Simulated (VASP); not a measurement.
# Ru (P6/mmm) in VASP: notebook

The runs below take Ru through single point, relaxation of cell and atoms, with r2SCAN.

Program: VASP 6.6.1. These are calculated values, not measurements. Logs are shortened: lines on timing, memory, paths and dates and some standing lists are left out, and cuts for length are marked.

**1. The crystal as given**

Symmetry: P6/mmm, No. 191, hexagonal system. The conventional cell has a = 4.464 Å, b = 4.464 Å, c = 2.737 Å, α = 90.00°, β = 90.00°, γ = 120.00°. Ru (site symmetry 6/mmm) is surrounded by 14 Ru at 2.74 to 2.92 Å. Ru (site symmetry -6m2) is surrounded by 11 Ru at 2.58 to 2.92 Å.

The cell was built by a generator and needn't be a form met in nature.

**2. Single point, r2SCAN**

Input file POSCAR:

```
Ru
1.0
    4.4642422224      0.0000000000      0.0000000000
   -2.2321211112      3.8661471732      0.0000000000
    0.0000000000      0.0000000000      2.7367745798
Ru
3
Direct
    0.0000000000      0.0000000000      0.0000000000
    0.3333333333      0.6666666667      0.5000000000
    0.6666666667      0.3333333333      0.5000000000
```

Input file INCAR.step1:

```
SYSTEM = Ru
PREC = Accurate ; ENCUT = 520
ISMEAR = 0 ; SIGMA = 0.1
LREAL = .FALSE. ; LASPH = .TRUE.
NELM = 100 ; NBANDS = 28
GGA = PE ; ALGO = Normal
EDIFF = 1E-4 ; LWAVE = .TRUE.
LCHARG = .FALSE.
```

Input file INCAR.step2:

```
SYSTEM = Ru
PREC = Accurate ; ENCUT = 520
EDIFF = 1E-6 ; ISMEAR = 0
SIGMA = 0.1 ; LREAL = .FALSE.
LASPH = .TRUE. ; NELM = 100
ALGO = Normal ; ISIF = 2
LWAVE = .FALSE. ; LCHARG = .FALSE.
METAGGA = R2SCAN ; LMIXTAU = .TRUE.
NBANDS = 28 ; ISTART = 1
```

Input file KPOINTS:

```
Automatic mesh
0
G
  6 6 6
  0 0 0
```

Potentials or basis: VASP PAW PBE potentials, release 64 (Ru_pv).

Command:

```
cat potpaw_PBE.64/Ru_pv/POTCAR > POTCAR
cp INCAR.step1 INCAR
mpirun -np 1 vasp_std > vasp.out
cp INCAR.step2 INCAR
mpirun -np 1 vasp_std > vasp.out
```

OUTCAR:

```text
SYSTEM = Ru
   PREC = Accurate
   ENCUT = 520
   EDIFF = 1E-6
   ISMEAR = 0
   LREAL = .FALSE.
   LASPH = .TRUE.
   NELM = 100
   ISIF = 2
   METAGGA = R2SCAN
   ISTART = 1

 ion  position               nearest neighbor table
   1  0.000  0.000  0.000-   2 2.92   3 2.92   2 2.92   3 2.92   2 2.92   2 2.92   3 2.92   3 2.92
                             3 2.92   3 2.92   2 2.92   2 2.92
   2  0.333  0.667  0.500-   3 2.58   3 2.58   3 2.58   1 2.92   1 2.92   1 2.92   1 2.92   1 2.92
                             1 2.92
   3  0.667  0.333  0.500-   2 2.58   2 2.58   2 2.58   1 2.92   1 2.92   1 2.92   1 2.92   1 2.92
                             1 2.92

  LATTYP: Found a hexagonal cell.
 ALAT       =     4.4642422224
 C/A-ratio  =     0.6130434783

  Lattice vectors:

 A1 = (   4.4642422224,   0.0000000000,   0.0000000000)
 A2 = (  -2.2321211112,   3.8661471732,   0.0000000000)
 A3 = (   0.0000000000,   0.0000000000,   2.7367745798)

Analysis of symmetry for initial positions (statically):
=====================================================================
 Subroutine PRICEL returns:
 Original cell was already a primitive cell.

 Routine SETGRP: Setting up the symmetry group for a
 hexagonal supercell.

 Subroutine GETGRP returns: Found 24 space group operations
 (whereof 24 operations were pure point group operations)
 out of a pool of 24 trial point group operations.

The static configuration has the point symmetry D_6h.

Analysis of symmetry for dynamics (positions and initial velocities):
=====================================================================
 Subroutine PRICEL returns:
 Original cell was already a primitive cell.

 Routine SETGRP: Setting up the symmetry group for a
 hexagonal supercell.

 Subroutine GETGRP returns: Found 24 space group operations
 (whereof 24 operations were pure point group operations)
 out of a pool of 24 trial point group operations.

The dynamic configuration has the point symmetry D_6h.

 Subroutine INISYM returns: Found 24 space group operations
 (whereof 24 operations are pure point group operations),
 and found     1 'primitive' translations

----------------------------------------------------------------------------------------

                                     Primitive cell

  volume of cell :      47.2351

  direct lattice vectors                    reciprocal lattice vectors
     4.464242222  0.000000000  0.000000000     0.224002182  0.129327720  0.000000000
    -2.232121111  3.866147173  0.000000000     0.000000000  0.258655440  0.000000000
     0.000000000  0.000000000  2.736774580     0.000000000  0.000000000  0.365393631

  length of vectors
     4.464242222  4.464242222  2.736774580     0.258655440  0.258655440  0.365393631

  position of ions in fractional coordinates (direct lattice)
     0.000000000  0.000000000  0.000000000
     0.333333333  0.666666667  0.500000000
     0.666666667  0.333333333  0.500000000

  ion indices of the primitive-cell ions
   primitive index   ion index
                 1           1
                 2           2
                 3           3

----------------------------------------------------------------------------------------

 KPOINTS: Automatic mesh

Automatic generation of k-mesh.
 Grid dimensions read from file:
 generate k-points for:    6    6    6

 Generating k-lattice:

  Cartesian coordinates                     Fractional coordinates (reciprocal lattice)
     0.037333697  0.021554620  0.000000000     0.166666667 -0.000000000  0.000000000
     0.000000000  0.043109240  0.000000000     0.000000000  0.166666667  0.000000000
     0.000000000  0.000000000  0.060898938     0.000000000  0.000000000  0.166666667

  Length of vectors
     0.043109240  0.043109240  0.060898938

  Shift w.r.t. Gamma in fractional coordinates (k-lattice)
     0.000000000  0.000000000  0.000000000

 Subroutine IBZKPT returns following result:
 ===========================================

 Found     28 irreducible k-points:

 Following reciprocal coordinates:
            Coordinates               Weight
  0.000000  0.000000  0.000000      1.000000
  0.166667  0.000000  0.000000      6.000000
  0.333333  0.000000  0.000000      6.000000
  0.500000  0.000000  0.000000      3.000000
  0.166667  0.166667  0.000000      6.000000
  0.333333  0.166667  0.000000     12.000000
[... 16 lines left out ...]
  0.166667  0.000000  0.500000      6.000000
  0.333333  0.000000  0.500000      6.000000
 [... further k-points ...]
   k-points           NKPTS =     28   k-points in BZ     NKDIM =     28   number of bands    NBANDS=     28
   number of dos      NEDOS =    301   number of ions     NIONS =      3
   total plane-waves  NPLWV =  25920
   dimension x,y,z NGX =    36 NGY =   36 NGZ =   20
   dimension x,y,z NGXF=    72 NGYF=   72 NGZF=   40
   ions per type =               3
   NGX,Y,Z   is equivalent  to a cutoff of  13.41, 13.41, 12.15 a.u.
   NGXF,Y,Z  is equivalent  to a cutoff of  26.81, 26.81, 24.30 a.u.
 SYSTEM =  Ru
   PREC   = accura    normal or accurate (medium, high low for compatibility)
   ISTART =      1    job   : 0-new  1-cont  2-samecut
   ICHARG =      0    charge: 1-file 2-atom 10-const
   ISPIN  =      1    spin polarized calculation?
   LNONCOLLINEAR =      F non collinear calculations
   LSORBIT =      F    spin-orbit coupling
   LASPH  =      T    aspherical Exc in radial PAW
   ENCUT  =  520.0 eV  38.22 Ry    6.18 a.u.   8.30  8.30  5.09*2*pi/ulx,y,z
   NELM   =    100;   NELMIN=  2; NELMDL=  0     # of ELM steps
   EDIFF  = 0.1E-05   stopping-criterion for ELM
   LREAL  =      F    real-space projection
   EDIFFG = 0.1E-04   stopping-criterion for IOM
   NSW    =      0    number of steps for IOM
   IBRION =     -1    ionic relax: 0-MD 1-quasi-New 2-CG
   NFREE  =      0    steps in history (QN), initial steepest desc. (CG)
   ISIF   =      2    stress and relaxation
   ISYM   =      2    0-nonsym 1-usesym 2-fastsym
   POTIM  = 0.5000    time-step for ionic-motion
   TEBEG  =    0.0;   TEEND  =   0.0 temperature during run
   PSTRESS=    0.0 pullay stress
   NELECT =      42.0000    total number of electrons
   NUPDOWN=      -1.0000    fix difference up-down
   EMIN   =  10.00;   EMAX   =-10.00  energy-range for DOS
   EFERMI =   0.00;   METHOD = LEGACY
   ISMEAR =     0;   SIGMA  =   0.10  broadening in eV -4-tet -1-fermi 0-gaus
   EFERMI_NEDOS =   21; number of points for ismear=-14 and -15
   IALGO  =     38    algorithm
   IMIX   =      4    mixing-type and parameters
     AMIX     =   0.40;   BMIX     =  1.00
     AMIX_MAG =   1.60;   BMIX_MAG =  1.00
  volume/ion in A,a.u.               =      15.75       106.25
  Fermi-wavevector in a.u.,A,eV,Ry     =   1.574235  2.974873 33.718170  2.478216
  Thomas-Fermi vector in A             =   2.675400
   LORBIT       =      0    0 simple, 1 ext, 2 COOP (PROOUT), +10 PAW based schemes
   METAGGA = R2SCAN    functional components
   LHFCALC =     F    Hartree Fock is set to
   AEXX    =    0.0000 exact exchange contribution
   IVDW    =     0    specifies the selected vdW correction
   LEPSILON=     F    determine dielectric tensor
   LRPA    =     F    only Hartree local field effects (RPA)
 non-spin polarized calculation
 Gauss-broadening in eV      SIGMA  =   0.10
  energy-cutoff  :      520.00
  volume of cell :       47.24
 maximum number of plane-waves:      1290
 NGX is ok and might be reduce to    36
   NGX = 17   NGY = 17   NGZ = 11

 number of electron      42.0000011 magnetization

 Free energy of the ion-electron system (eV)
  ---------------------------------------------------
  ext. energy  EPLUGINS =         0.00000000
  ---------------------------------------------------
  free energy    TOTEN  =       -74.79504959 eV

  energy without entropy =      -74.76913966  energy(sigma->0) =      -74.78209462

 E-fermi :  10.3813     XC(G=0): -14.3529

 val. band max:       10.3675004588   @ k =   0.1667   0.0000   0.3333
 cond. band min:      10.4040590066   @ k =   0.1667   0.0000   0.1667
 fundamental gap:      0.0365585478
 Fermi energy:        10.3812909917

 k-point     1 :       0.0000    0.0000    0.0000
  band No.  band energies     occupation
      1     -34.2610      2.00000
      2     -34.2610      2.00000
      3     -33.9564      2.00000
      4     -33.9564      2.00000
      5     -33.7723      2.00000
      6     -33.6114      2.00000
[... 20 lines left out ...]
     27      18.9118      0.00000
     28      18.9328      0.00000

 k-point     2 :       0.1667    0.0000    0.0000
  band No.  band energies     occupation
      1     -34.3009      2.00000
      2     -34.2593      2.00000
      3     -33.9042      2.00000
      4     -33.8935      2.00000
      5     -33.7593      2.00000
      6     -33.6336      2.00000
[... 20 lines left out ...]
     27      16.3329      0.00000
     28      18.7140      0.00000

 k-point     3 :       0.3333    0.0000    0.0000
  band No.  band energies     occupation
      1     -34.3605      2.00000
      2     -34.2041      2.00000
      3     -33.8104      2.00000
      4     -33.8026      2.00000
      5     -33.7836      2.00000
      6     -33.7253      2.00000
[... 20 lines left out ...]
     27      13.9063      0.00000
     28      18.7221      0.00000

 k-point     4 :       0.5000    0.0000    0.0000
  band No.  band energies     occupation
      1     -34.3850      2.00000
      2     -34.1200      2.00000
      3     -33.9324      2.00000
      4     -33.7561      2.00000
      5     -33.7397      2.00000
      6     -33.6916      2.00000
[... 578 lines left out ...]
     27      18.7058      0.00000
     28      18.7444      0.00000

 k-point    23 :       0.1667    0.0000    0.5000
  band No.  band energies     occupation
      1     -34.2304      2.00000
      2     -34.2158      2.00000
      3     -34.1905      2.00000
      4     -34.1061      2.00000
      5     -34.0778      2.00000
      6     -33.7864      2.00000
[... 20 lines left out ...]
     27      18.7058      0.00000
     28      18.7450      0.00000

 k-point    24 :       0.3333    0.0000    0.5000
  band No.  band energies     occupation
      1     -34.2382      2.00000
      2     -34.2334      2.00000
      3     -34.2250      2.00000
      4     -34.1041      2.00000
      5     -34.0144      2.00000
      6     -33.7868      2.00000
[... 20 lines left out ...]
     27      18.2854      0.00000
     28      18.7450      0.00000

 [... further k-points ...]

------------------------ aborting loop because EDIFF is reached ----------------------------------------

  FORCE on cell =-STRESS in cart. coord.  units (eV):
  Direction    XX          YY          ZZ          XY          YZ          ZX
  --------------------------------------------------------------------------------------
  -------------------------------------------------------------------------------------
  Total       -9.7034157     -9.7034157     -6.7321621      0.0000000     -0.0000000      0.0000000
  in kB     -329.1319633   -329.1319633   -228.3494595      0.0000000     -0.0000000      0.0000000
  external PRESSURE =    -295.5377953 kB  Pullay stress =       0.0000000 kB

 VOLUME and BASIS-vectors are now :
 -----------------------------------------------------------------------------
  energy-cutoff  :      520.00
  volume of cell :       47.24
      direct lattice vectors                 reciprocal lattice vectors
     4.464242222  0.000000000  0.000000000     0.224002182  0.129327720  0.000000000
    -2.232121111  3.866147173  0.000000000     0.000000000  0.258655440  0.000000000
     0.000000000  0.000000000  2.736774580     0.000000000  0.000000000  0.365393631

 POSITION                                       TOTAL-FORCE (eV/Angst)
 -----------------------------------------------------------------------------------
      0.00000      0.00000      0.00000        -0.000000      0.000000     -0.000000
     -0.00000      2.57743      1.36839        -0.000000      0.000000      0.000000
      2.23212      1.28872      1.36839         0.000000     -0.000000     -0.000000
 -----------------------------------------------------------------------------------
    total drift:                                0.000000      0.000000     -0.000000

  FREE ENERGIE OF THE ION-ELECTRON SYSTEM (eV)
  ---------------------------------------------------
  free  energy   TOTEN  =       -74.7950495891 eV

  energy  without entropy=      -74.7691396556  energy(sigma->0) =      -74.78209462
```

Wall time 49 s (1 thread of Intel Xeon 6975P-C (Granite Rapids), shared host); peak memory 0.18 GiB.

Results:

| Quantity | Value |
| --- | --- |
| Free energy | -74.7950 eV |
| Pressure | -29.6 GPa |
| Band gap on the k mesh | none (metal or under the smearing width) |

Stress tensor (GPa, compression positive):
```
-32.91   0.00   0.00
  0.00 -32.91   0.00
  0.00   0.00 -22.83
```

Levels at points of the mesh, in eV from the Fermi level:
| k point | band 18 | band 19 | band 20 | band 21 | band 22 | band 23 | band 24 | band 25 |
| --- | --- | --- | --- | --- | --- | --- | --- | --- |
| (0.00, 0.00, 0.00) | -1.88 | -1.88 | -1.07 | -1.07 | -0.99 | -0.99 | 1.36 | 1.36 |
| (0.50, 0.00, 0.00) | -2.02 | -0.86 | -0.80 | 0.26 | 0.67 | 0.71 | 0.72 | 1.02 |
| (0.00, 0.00, 0.50) | -1.82 | -1.82 | 0.51 | 0.51 | 1.04 | 1.04 | 2.08 | 3.21 |
| (0.50, 0.00, 0.50) | -1.73 | -0.73 | -0.48 | 0.26 | 0.70 | 1.14 | 1.78 | 3.00 |

Caveat: the k mesh is coarse (spacing up to 0.38 Å⁻¹), so the values aren't converged; the pressure on the cell as given is tens of GPa; the PAW data sets were made with another functional, which shifts forces and pressure a little.

**3. Single point, r2SCAN**

This run uses another cell than the first one, of 13.84 Å³/atom, 0.879 times its volume.

Input file POSCAR:

```
Ru
1.0
    4.2369500023      0.0000000000      0.0000000000
   -2.1184750011      3.6693063365      0.0000000000
    0.0000000000      0.0000000000      2.6711875926
Ru
3
Direct
    0.0000000000      0.0000000000      0.0000000000
    0.3333333333      0.6666666667      0.5000000000
    0.6666666667      0.3333333333      0.5000000000
```

Input file INCAR.step1:

```
SYSTEM = Ru
PREC = Accurate
ENCUT = 520
ISMEAR = 0
SIGMA = 0.1
LREAL = .False.
LASPH = .True.
NELM = 100
NBANDS = 28
GGA = PE
ALGO = Normal
EDIFF = 1E-4
LWAVE = .True.
LCHARG = .False.
```

Input file INCAR.step2:

```
SYSTEM = Ru
PREC = Accurate
ENCUT = 520
EDIFF = 1E-7
ISMEAR = 0
SIGMA = 0.1
LREAL = .False.
LASPH = .True.
NELM = 100
ALGO = Normal
ISIF = 2
LWAVE = .False.
LCHARG = .True.
METAGGA = R2SCAN
LMIXTAU = .True.
LELF = .True.
LVHAR = .True.
NBANDS = 28
ISTART = 1
```

Input file KPOINTS:

```
regular mesh
0
Gamma
  6 6 6
  0 0 0
```

Potentials or basis: VASP PAW PBE potentials, release 64 (Ru_pv).

Command:

```
cat potpaw_PBE.64/Ru_pv/POTCAR > POTCAR
cp INCAR.step1 INCAR
mpirun -np 1 vasp_std > vasp.out
cp INCAR.step2 INCAR
mpirun -np 1 vasp_std > vasp.out
```

Wall time 37 s (1 thread of Intel Xeon 6975P-C (Granite Rapids), shared host); peak memory 0.17 GiB.

It converged, with:

```yaml
Free_energy: -75.3973 eV
Pressure: 1.5 GPa
Band_gap_on_the_k_mesh: none (metal or under the smearing width)
```

Stress tensor (GPa, compression positive):
```
1.60 0.00 0.00
0.00 1.60 0.00
0.00 0.00 1.25
```

Levels at points of the mesh, in eV from the Fermi level:
```csv
k point,band 19,band 20,band 21,band 22,band 23,band 24
"(0.00, 0.00, 0.00)",-2.25,-1.56,-1.56,-1.45,-1.45,1.71
"(0.50, 0.00, 0.00)",-1.29,-1.21,0.41,0.78,0.81,0.83
"(0.00, 0.00, 0.50)",-2.07,0.70,0.70,1.39,1.39,2.43
"(0.50, 0.00, 0.50)",-0.86,-0.60,0.30,1.01,1.30,2.15
```

Caveat: the k mesh is coarse (spacing up to 0.39 Å⁻¹), so the values aren't converged; the PAW data sets were made with another functional, which shifts forces and pressure a little.

**4. Relaxation of cell and atoms, r2SCAN**

Input file POSCAR:

```
Ru
1.0
    4.4642422224      0.0000000000      0.0000000000
   -2.2321211112      3.8661471732      0.0000000000
    0.0000000000      0.0000000000      2.7367745798
Ru
3
Direct
    0.0000000000      0.0000000000      0.0000000000
    0.3333333333      0.6666666667      0.5000000000
    0.6666666667      0.3333333333      0.5000000000
```

Input file INCAR.step1:

```
PREC = Accurate
ENCUT = 600
ISMEAR = 0
SIGMA = 0.1
LREAL = False
LASPH = True
NELM = 100
GGA = PE
ALGO = Normal
EDIFF = 1E-4
LWAVE = True
LCHARG = False
```

Input file INCAR.step2:

```
PREC = Accurate
ENCUT = 600
EDIFF = 1E-6
ISMEAR = 0
SIGMA = 0.1
LREAL = False
LASPH = True
NELM = 100
ALGO = Normal
ISIF = 3
LWAVE = False
LCHARG = False
METAGGA = R2SCAN
LMIXTAU = True
IBRION = 2
NSW = 90
EDIFFG = -0.04
ISTART = 1
```

Input file KPOINTS:

```
Automatic mesh
0
Gamma
  6 6 6
```

Command:

```
cat potpaw_PBE.64/Ru_pv/POTCAR > POTCAR
cp INCAR.step1 INCAR
mpirun -np 1 vasp_std > vasp.out
cp INCAR.step2 INCAR
mpirun -np 1 vasp_std > vasp.out
```

Run time: 4.6 min. Hardware: 1 thread of Intel Xeon 6975P-C (Granite Rapids), shared host; peak memory 0.2 GiB.

Results (log left out):

* Free energy: -75.3957 eV
* Relaxed volume: 13.91 Å³/atom
* Relaxed cell: a = 4.241 Å, b = 4.241 Å, c = 2.678 Å, α = 90.00°, β = 90.00°, γ = 120.00°
* Space group after relaxing (to 0.05 Å): P6/mmm (No. 191)
* Energy gained by relaxing: 201.9 meV/atom
* Ionic steps: 6
* Pressure after relaxing: 0.0 GPa
* Band gap on the k mesh: none (metal or under the smearing width)

Stress tensor (GPa, compression positive):
```
 0.24  0.00  0.00
 0.00  0.24  0.00
 0.00  0.00 -0.40
```

The path:
```csv
step,energy change (eV),largest force (eV/Å),pressure (GPa),volume (Å³)
1,0.0000,0.0000,-29.55,47.24
2,5.6028,0.0000,228.48,30.01
3,-0.5905,0.0000,-4.67,42.31
4,-0.5995,0.0000,-1.67,41.90
5,-0.6012,0.0000,0.31,41.64
6,-0.6056,0.0000,0.03,41.73
```

Final structure:
```xyz
3
Lattice="4.2415 0.0000 0.0000 -2.1207 3.6732 0.0000 0.0000 0.0000 2.6782" Properties=species:S:1:pos:R:3 pbc="T T T"
Ru    4.2415    0.0000    0.0000
Ru    0.0000    2.4488    1.3391
Ru    2.1207    1.2244    1.3391
```

Levels at points of the mesh, in eV from the Fermi level:
| k point | band 17 | band 18 | band 19 | band 20 | band 21 | band 22 | band 23 | band 24 | band 25 |
| --- | --- | --- | --- | --- | --- | --- | --- | --- | --- |
| (0.00, 0.00, 0.00) | -2.92 | -2.23 | -2.23 | -1.56 | -1.56 | -1.45 | -1.45 | 1.70 | 1.70 |
| (0.50, 0.00, 0.00) | -2.78 | -2.60 | -1.29 | -1.21 | 0.41 | 0.77 | 0.80 | 0.82 | 1.36 |
| (0.00, 0.00, 0.50) | -2.31 | -2.05 | -2.05 | 0.70 | 0.70 | 1.38 | 1.38 | 2.41 | 3.51 |
| (0.50, 0.00, 0.50) | -2.18 | -2.14 | -0.85 | -0.60 | 0.30 | 1.00 | 1.29 | 2.13 | 3.21 |

Caveat: the k mesh is coarse (spacing up to 0.38 Å⁻¹), so the values aren't converged; the PAW data sets were made with another functional, which shifts forces and pressure a little.

(Part 1 of 2 ends here.)
